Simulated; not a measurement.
Input

```yaml
crystal:
  lattice:
    - [-2.3689760777, 2.3689760777, 1.2934609384]
    - [2.3689760777, -2.3689760777, 1.2934609384]
    - [2.3689760777, 2.3689760777, -1.2934609384]
  atoms:
    - { symbol: V, position: [0.0, 0.0, 0.0], spin: 1.0 }
    - { symbol: V, position: [0.75, 0.25, 0.5], spin: 1.0 }
hamiltonian:
  xc: r2scan
  pseudopotentials:
    kind: paw
    paw:
      V: "pseudopotentials/V.paw"
basis:
  ecutwfc: 500
  fft_grid_basis: typed
kpoints:
  mp_grid: { grid: [14, 14, 9], shift: [0, 0, 0] }
magnetization:
  spin_polarized: true
scf:
  occupations: { method: fermi_dirac, width: 0.05 }
relax:
  max_steps: 60
  f_tol: 0.01
  cell: {}
```

and its output:

```
Warning: crystal.symmetry: narrowed to the stabiliser of the k-point mesh — unitary ops 16 → 4; excluded 12 operations that carry a point of the 14×14×9 mesh (shift [0, 0, 0]) off the mesh (the run samples exactly the mesh kpoints.mp_grid names, as under crystal.symmetry.detect: false, and its converged state has the mesh's symmetry, not the crystal's; ε∞, the Born charges and the force constants of a linear response (`dielectric:` by the response, `phonons.method: dfpt`) are averaged over those of the crystal's operations that the state keeps within a tolerance, where `mesh_tensors`, `unaveraged_element` or `gamma_mean_max_change_ev_ang2` stands beside them; a row that `dielectric.field_direction` solves alone is averaged likewise, with nothing beside; a Γ-centred mesh of equal divisions is mapped onto itself by every operation and keeps the whole group, as does a half-shifted one under kpoints.further_shifts: images)
Engine: dft, x86_64-unknown-linux-gnu
Pseudopotentials: kind: paw
Pseudopotential: V, paw, valence charge 13, recommended cutoff 500 eV (meta_gga) 
Functional definition: r2SCAN
  parameter k0 = 0.174
  parameter k1 = 0.065
  parameter a1 = 4.9479
  exchange = r2scan_x(k0 = k0, k1 = k1, a1 = a1)
  correlation = r2scan_c
Crystal: 2 atoms, lattice volume = 29.036 Å³
Basis set: ecut = 500 eV, 749 PW (Γ), exchange–correlation on 108×108×108 points (64 copies of the dense FFT grid, shifted against one another)
Bands: 18, of which v1, the nominal top of the filled ones, is band 13 counted from 1 (12 counted from 0)
Symmetry: 4 space group operations
k-points: 477 of 1764
Non-local potential: V, projectors of the file, l = 0: 3, l = 1: 2, l = 2: 3, l = 3: 1
PAW form: soft (Blöchl's): semilocal exchange-correlation on the pseudo side does not see the compensation charge
PAW frozen core: V, regenerated for the run's functional (the file was generated under x = pbe(κ = 0.804, μ = 0.2195149727645171), c = pbe(β = 0.06672455060314922))
PAW one-centre angular grid: V, 590 points (default); XC on 160 Gauss nodes
Initial density: superposition of atomic densities (chi_scale 0.1, normalization cell)
Starting moments: Σ|m| = 2 μB on 2 of 2 sites
Initial wavefunctions: pseudopotential atomic-orbital guess
Functional: x = r2scan, c = r2scan; τ floored in thin density (d = 2e-4 eV/Å³)
SCF iter   1: F=—  HF=-5832.663422 eV  |F-HF|=—  |Δ(HF+E_count)|=         —  Δρ=6.14e-2 (↑6.14e-2 ↓2.17e-2)  dr2=1.36e0  dr2_τ=1.47e-2  dr2_m=1.58e-1  M=1.398 μB ∫|m|=1.406 μB  β_m=1.00  ethr=3.10e-3  ⟨swp⟩=3.2  Hψ=64183  notcnv=0
Mixer restart at iter 1: flushing history
SCF iter   2: F=—  HF=-5832.376569 eV  |F-HF|=—  |Δ(HF+E_count)|=   2.87e-1  Δρ=2.60e-2 (↑2.60e-2 ↓2.05e-2)  dr2=4.22e-1  dr2_τ=3.38e-3  dr2_m=3.64e-3  M=1.303 μB ∫|m|=1.344 μB  β_m=0.95  ethr=3.10e-3  ⟨swp⟩=2.8  Hψ=38322  notcnv=0  defer=87  κ⁻¹=1.0e0(r=1)
SCF iter   3: F=—  HF=-5832.632998 eV  |F-HF|=—  |Δ(HF+E_count)|=   2.56e-1  Δρ=1.15e-2 (↑9.92e-3 ↓1.15e-2)  dr2=3.24e-2  dr2_τ=1.17e-3  dr2_m=1.21e-3  M=1.173 μB ∫|m|=1.227 μB  β_m=1.00  ethr=1.62e-3  ⟨swp⟩=2.8  Hψ=31847  notcnv=0  defer=87  κ⁻¹=9.7e-2(r=2)
SCF iter   4: F=—  HF=-5832.966288 eV  |F-HF|=—  |Δ(HF+E_count)|=         —  Δρ=2.01e-2 (↑1.62e-2 ↓2.01e-2)  dr2=1.91e-2  dr2_τ=3.19e-3  dr2_m=6.94e-2  M=0.703 μB ∫|m|=0.769 μB  β_m=0.76  ethr=1.25e-4  ⟨swp⟩=2.1  Hψ=29435  notcnv=0  defer=66
Mixer restart at iter 4: flushing history
...
SCF iter   8: F=-5833.950564 eV  HF=-5833.950564 eV  |F-HF|=2.73e-12  |Δ(HF+E_count)|=  7.46e-11  Δρ=3.41e-8 (↑3.41e-8 ↓3.03e-8)  dr2=9.53e-13  dr2_τ=5.16e-15  dr2_m=4.38e-15  M=0.000 μB ∫|m|=0.000 μB  ethr=1.00e-12  ⟨swp⟩=3.0  Hψ=54853  notcnv=0
the starting moments were not kept: the SCF closed with an absolute magnetisation of 4.0e-8 μB, where they sum to 2 μB in size (2 sites). That is at most 0.1 of that sum. Measured as dr2_m measures the in/out step, that magnetisation stands 1.8e-16 eV from none, at or under the dr2_threshold of 2.0e-11 eV: it is no larger than a step whose dr2_m would equal this threshold.
SCF 21 converged in 8 iterations: F = -5833.950564 eV  dr2 = 9.53e-13
relax step  21: F+E_penalty+E_count = -5833.95056393 eV  Δ(F+E_penalty+E_count) = -7.466e-5 eV  max|allowed force component| = 3.087e-5 eV/Å  Δτ_max = 0.0000 Å  P = +0.023 GPa  Ω = 26.854 Å³  stress off target by 4.44e-2 GPa  SCF on the basis re-selected at this cell (its energy is not comparable with the rows above)  (8 SCF iters)
basis re-selected at this cell: Δ(F+E_penalty+E_count) = -7.466e-5 eV, ΔP = +0.003 GPa vs the last step (what re-selecting the basis moved, of the pressure what is left beyond the Pulay correction that the steps carried, after the strain that the cell walked since its last selection, with what the two solves' SCF thresholds leave and, on support functions, any second-order correction that the steps lacked; it is no measure of the basis error at this ecutwfc). This SCF's stress stands 4.44e-2 GPa from its target on what of the cell is left free (relax.cell.stress_tol is 5.00e-2 GPa) and its largest allowed force component is 3.09e-5 eV/Å (relax.f_tol is 1.00e-2 eV/Å): within both
SCF converged after 8 iterations
Stability not checked: this state was not tested for a lower state beside it, because the mixer in use, unlike msr1, does not test its closes by its own steps (another_mixer; see scf.mixing.algorithm and scf.lower_state_search)
Magnetization: 0.0000 μB (13.0000 up, 13.0000 down)
Absolute magnetization: 0.0000 μB (∫|ρ↑−ρ↓|, with the PAW one-centre terms)
Spin contamination: 0.0000 ħ² per cell (⟨S²⟩ above its minimum at these occupations)
Per-site moments (μB) at R_I (Å): [(2.320766928465204e-9, 0.9959401844197915), (2.320767068888031e-9, 0.9959401844197915)]
Free energy (F): -5833.950564 eV
Harris-Foulkes:  -5833.950564 eV  (|F-HF|=2.73e-12)
Internal energy: -5833.931663 eV  (E = F + TS)
E sigma→0 (E₀):  -5833.941114 eV
Entropy (-TS):   -0.018901 eV (-9.450 meV/atom)
Fermi energy:    16.681787 eV
--- Per-component energies (eV) ---
  E_band       = -318.033657
  E_kinetic    = 673.533232
  E_local      = -1792.834888  (includes V_loc(G=0)·N_el)
  E_nonlocal   = -90.890846
  E_hartree    = 823.137387
  E_xc         = -253.478485
  E_vxc        = -369.054701  (∫ρ·V_xc dr)
  E_paw        = -2242.871651  (= ΣΔE_a)
  E_vpaw       = -409.787961  (= ΣTr[D̂ρ^β])
  E_aug_tail   = 0.000358  (compensation charges beyond the density's cutoff)
  E_vtau       = 24.726330  (kinetic-family band-sum trace: ∫τ·v_τ [+ j·A + Jᵃ·Aᵃ] dr)
  E_ewald      = -2949.995209
  E_core_change = -0.531562  (= ΣΔE_core)
  E_smearing   = -0.018901  (= −TS)
  E_closure    = 0.000000  (closes the sum)
  Σ components = -5833.950564   (vs F -5833.950564, Δ=0.00e0)
--- Forces (eV/Å), atoms counted from 1 ---
  atom   1  V     -0.00003087     0.00003087     0.00000000
  atom   2  V      0.00003087    -0.00003087     0.00000000
  max |Σ_I F_I| component: 0.00e0 eV/Å
--- Stress (GPa, compression-positive) ---
        0.031164      -0.013234       0.002310
       -0.013234       0.031164       0.002310
        0.002310       0.002310       0.006669
  P = ⅓ Tr σ = 0.0230 GPa (0.230 kbar)
--- Relaxed structure (19 steps of the walk, 19 accepted, 2 SCFs on fresh bases) ---
  F+E_penalty+E_count = -5833.95056393 eV   max|allowed force component| = 3.087e-5 eV/Å   (the final SCF, on the basis selected at the relaxed cell)
  cell:  # Å, volume = 26.8540 Å³
    - [-1.766390287018502, 1.76395588801151, 1.2071989962569096]
    - [1.76395588801151, -1.766390287018502, 1.2071989962569096]
    - [3.1517426998462685, 3.1517426998462685, -1.2116576024969048]
  atoms:
    - { symbol: V, position: [6.938704107706995e-5, -6.938704107706995e-5, 1.694263061039224e-26] }
    - { symbol: V, position: [0.749930612958923, 0.25006938704107706, 0.49999999999999994] }
```

Time and hardware: a run of the r2SCAN relaxation behind this (2 atoms in its input) took 8.7 min (wall time) on 2 threads of Intel Xeon Platinum 8488C (Sapphire Rapids), with a peak memory of 0.9 GiB. Launch command: `dft run input.yaml --threads 2 --pin off --max-ram 6144MiB --backend cpu --events-out ev --progress --plain --runs-dir out`. The host was shared, and the program was a development build.
